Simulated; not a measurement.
Theory: DFT PBE, scalar-relativistic, plane waves, PAW. All cells share a 420 eV cutoff and Γ-centred k meshes spaced about 0.3 Å⁻¹ or finer (0.25 for metals, 2π included). No spin polarisation.

These are static total energies at zero pressure.

Two forms of Ba2Nb2SiN2 were relaxed alike.

A.

Space group P4mm (No. 99). a = 5.057 Å, b = 5.057 Å, c = 6.598 Å, α = 90.00°, β = 90.00°, γ = 90.00°
```
atom  site  symmetry       x       y       z
  Ba    1b       4mm  0.5000  0.5000  0.3677
  Ba    1a       4mm  0.0000  0.0000  0.4168
  Nb    2c      2mm. 0.0000  0.5000  0.9664
  Si    1b       4mm  0.5000  0.5000  0.8551
   N    2c      2mm. 0.0000  0.5000  0.2404
```

B.

Space group P-3m1 (No. 164). a = 4.395 Å, b = 4.395 Å, c = 12.281 Å, α = 90.00°, β = 90.00°, γ = 120.00°
| atom | site | symmetry | x | y | z |
| --- | --- | --- | --- | --- | --- |
| Ba | 2c | 3m. | 0.0000 | 0.0000 | 0.2172 |
| Nb | 2d | 3m. | 0.3333 | 0.6667 | 0.5676 |
| Si | 1b | -3m. | 0.0000 | 0.0000 | 0.5000 |
| N | 2d | 3m. | 0.3333 | 0.6667 | 0.7188 |

Question: Which form is favoured at zero pressure, and by what margin per atom?

Answer: B is lower, by 176 meV/atom. A has space group P4mm (No. 99), 24.1 Å³/atom and no gap on its mesh; B has space group P-3m1 (No. 164), 29.3 Å³/atom and no gap. Counting Ba, Nb or Si atoms around N (for each partner element, those within 1.25 times its shortest distance or 1.15 times the sum of covalent radii, where it is the nearest in units of that sum or under 1.3; a plus sign parts groups by distance over the sum of covalent radii), A has N 1+4 and B has N 1+3. The lower one is the more open, so pressure narrows the difference. Both come from trial cells of a structure search.

A magnetic state wasn't ruled out in cells without spin, among them P-3m1. With atoms moved at random, B came back. A had no clear such test and can be a saddle point.

Wall-clock times, where recorded: PBE cell relaxation (2 runs, 7 atoms), 2.6 to 4.9 min each on one thread; PBE phonon run, 17 min on 3 threads. They ran on Arm Neoverse V1. Launch command of the longest: `dft run input.yaml --threads 3 --pin off --max-ram 7680MiB --backend cpu --events-out ev --progress --plain --runs-dir out`. Each time covers all that its run computed. The hosts were shared, and the program was a development build.
